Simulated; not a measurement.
input.yaml:

```yaml
crystal:
  lattice:
    - [-1.8110324797, 1.8110324797, 3.8686507062]
    - [1.8110324797, -1.8110324797, 3.8686507062]
    - [1.8110324797, 1.8110324797, -3.8686507062]
  atoms:
    - { symbol: Ba, position: [0.0, 0.0, 0.0] }
    - { symbol: F, position: [0.3410369179, 0.3410369179, 0.0] }
    - { symbol: F, position: [0.6589630821, 0.6589630821, 0.0] }
basis:
  ecutwfc: 420
  ecutrho_ratio: 4
kpoints:
  mp_grid: { grid: [12, 12, 12] }
hamiltonian:
  xc: pbesol
scf:
  occupations: { method: gaussian, width: 0.05 }
output:
  forces: true
  stress: true
  eigenvalues: true
relax:
  f_tol: 0.01
  max_steps: 40
  cell: { stress_tol: 0.1, fix: [volume] }
```

This is a trial structure; measured cells of the compound in the Crystallography Open Database are in space group Fm-3m.

Task: Before reading the output: what should come out?

Result: Energy lowered by 0.1 meV/atom, pressure -2.4 GPa, gap on the mesh 4.18 eV (PBEsol, scalar-relativistic).

What the program printed, in part:

```
Pseudopotentials: kind: paw
Pseudopotential: Ba, paw, valence charge 10, recommended cutoff 420 eV (normal), Ba.paw
Pseudopotential: F, paw, valence charge 7, recommended cutoff 420 eV (normal), F.paw
Crystal: 3 atoms, lattice volume = 50.754 Å³
Basis set: ecut = 420 eV, 993 PW (Γ), exchange–correlation on 64×64×64 points (8 copies of the dense FFT grid, shifted against one another)
Bands: 16, of which v1, the nominal top of the filled ones, is band 12 counted from 1 (11 counted from 0)
Symmetry: 16 space group operations
Space group: I4/mmm (ITA 139), of the structure as read, at distance tolerance 3.7e-5 Å
k-points: 163 of 1728
Initial density: superposition of atomic densities (neutral atoms: chi_scale 0, normalization atom), corrected by the library's trained network
Initial wavefunctions: pseudopotential atomic-orbital guess
Functional: x = pbesol(κ = 0.804, μ = 0.12346), c = pbesol(β = 0.046)
```

```
SCF iter   1: F=—  HF=-7468.925351 eV  |F-HF|=—  |Δ(HF+E_count)|=         —  Δρ=1.37e-2  dr2=6.12e-2
SCF iter   2: F=—  HF=-7468.912826 eV  |F-HF|=—  |Δ(HF+E_count)|=   1.25e-2  Δρ=7.31e-3  dr2=1.69e-2
SCF iter   3: F=—  HF=-7468.908034 eV  |F-HF|=—  |Δ(HF+E_count)|=   4.79e-3  Δρ=9.21e-4  dr2=3.67e-4
SCF iter   4: F=—  HF=-7468.908215 eV  |F-HF|=—  |Δ(HF+E_count)|=   1.80e-4  Δρ=2.90e-4  dr2=2.04e-5
SCF iter   5: F=—  HF=-7468.908198 eV  |F-HF|=—  |Δ(HF+E_count)|=   1.67e-5  Δρ=3.38e-5  dr2=5.10e-7
SCF iter   6: F=-7468.908199 eV  HF=-7468.908199 eV  |F-HF|=3.54e-10  |Δ(HF+E_count)|=   5.13e-7  Δρ=9.50e-6  dr2=3.55e-8
SCF 1 converged in 6 iterations: F = -7468.908199 eV  dr2 = 3.55e-8
relax step   1: F+E_penalty+E_count = -7468.90819870 eV  Δ(F+E_penalty+E_count) = +0.000e0 eV  max|allowed force component| = 1.541e-2 eV/Å  Δτ_max = 0.0000 Å  P = -2.498 GPa  Ω = 50.754 Å³  fix = [volume]  reactions: volume -2.498 GPa  (6 SCF iters, dr2 threshold 1.00e-7 eV, accepted)
SCF iter   1: F=—  HF=-7468.908361 eV  |F-HF|=—  |Δ(HF+E_count)|=         —  Δρ=9.63e-4  dr2=4.83e-4
SCF iter   2: F=—  HF=-7468.908151 eV  |F-HF|=—  |Δ(HF+E_count)|=   2.11e-4  Δρ=3.23e-4  dr2=2.60e-5
...
SCF 2 converged in 5 iterations: F = -7468.908124 eV  dr2 = 6.59e-9
SCF 3 converged in 6 iterations: F = -7468.908522 eV  dr2 = 5.18e-11
SCF 4 converged in 4 iterations: F = -7468.908545 eV  dr2 = 9.64e-9
...
SCF iter   3: F=—  HF=-7468.908542 eV  |F-HF|=—  |Δ(HF+E_count)|=   8.15e-7  Δρ=9.59e-6  dr2=2.97e-8
SCF iter   4: F=—  HF=-7468.908542 eV  |F-HF|=—  |Δ(HF+E_count)|=   1.89e-9  Δρ=1.53e-6  dr2=6.14e-10
SCF iter   5: F=-7468.908542 eV  HF=-7468.908542 eV  |F-HF|=3.09e-11  |Δ(HF+E_count)|=   1.13e-9  Δρ=5.05e-7  dr2=8.10e-11
SCF 5 converged in 5 iterations: F = -7468.908542 eV  dr2 = 8.10e-11
```

```
SCF converged after 5 iterations
Free energy (F): -7468.908542 eV
E sigma→0 (E₀):  -7468.908542 eV
Fermi energy:    8.042731 eV
--- Per-component energies (eV) ---
  E_band       = -60.001404
  E_kinetic    = 581.621532
  E_local      = -1331.438117  (includes V_loc(G=0)·N_el)
  E_nonlocal   = 205.487831
  E_hartree    = 496.471615
  E_xc         = -325.809860
  E_vxc        = -340.606509  (∫ρ·V_xc dr)
  E_paw        = -5527.263068  (= ΣΔE_a)
  E_vpaw       = -168.013758  (= ΣTr[D̂ρ^β])
  E_aug_tail   = 0.004055  (compensation charges beyond the density's cutoff)
  E_ewald      = -1568.218848
  E_core_change = 0.236318  (= ΣΔE_core)
  E_smearing   =  0.000000  (= −TS)
--- Forces (eV/Å), atoms counted from 1 ---
  atom   1  Ba     0.00000000     0.00000000     0.00000000
  atom   2  F      0.00000000     0.00000000    -0.00025362
  atom   3  F      0.00000000     0.00000000     0.00025362
--- Stress (GPa, compression-positive) ---
       -2.384493       0.000000       0.000000
        0.000000      -2.384493       0.000000
        0.000000       0.000000      -2.401252
  P = ⅓ Tr σ = -2.3901 GPa (-23.901 kbar)
--- Band table (eV; the first three rows and the last of 163) ---
  k-point 0: bands = ["-18.6592", "-13.9235", "-13.5255", "-3.5055", "-3.0836", "-3.0836", "2.9094", "4.1023", "4.1023", "4.9522", "4.9522", "5.9550", "10.6589", "12.1830", "15.2841", "15.3791"]
  k-point 1: bands = ["-18.6259", "-13.9415", "-13.5356", "-3.5041", "-3.1766", "-3.1312", "3.0011", "4.0390", "4.2238", "4.7063", "4.9579", "5.9302", "10.9851", "12.5788", "15.1127", "15.2095"]
  k-point 2: bands = ["-18.5360", "-13.9823", "-13.5638", "-3.4853", "-3.4196", "-3.2940", "3.1607", "3.8717", "4.2886", "4.5189", "4.9829", "5.8637", "11.9001", "13.4918", "14.7432", "14.8928"]
  k-point 162: bands = ["-18.4973", "-14.0118", "-13.8385", "-3.2197", "-3.2186", "-3.2186", "3.7974", "4.4392", "4.4392", "5.0952", "5.0952", "5.2180", "10.1305", "12.6147", "15.8143", "16.2403"]
--- Relaxed structure (4 steps of the walk, 3 accepted, 1 SCFs on fresh bases) ---
  F+E_penalty+E_count = -7468.90854170 eV   max|allowed force component| = 2.536e-4 eV/Å   (the final SCF, on the basis selected at the relaxed cell)
  cell:  # Å, volume = 50.7542 Å³
    - [-1.81404, 1.81404, 3.85585]
    - [1.81404, -1.81404, 3.85585]
    - [1.81404, 1.81404, -3.85585]
  atoms:
    - { symbol: Ba, position: [0.00000, 0.00000, 0.00000] }
    - { symbol: F, position: [0.34099, 0.34099, 0.00000] }
    - { symbol: F, position: [0.65901, 0.65901, 0.00000] }
```

Kohn–Sham gaps of semilocal functionals lie under measured ones, often by a third or more. For elements this heavy, spin–orbit coupling would shift levels and gaps; it isn't included here.

Wall time of the runs with 3 atoms in the input: PBEsol single point, 18 s; PBEsol fixed-volume relaxation, 29 s. They ran on 4 threads (processor not recorded). This isn't a like-for-like benchmark. The program was a development build.
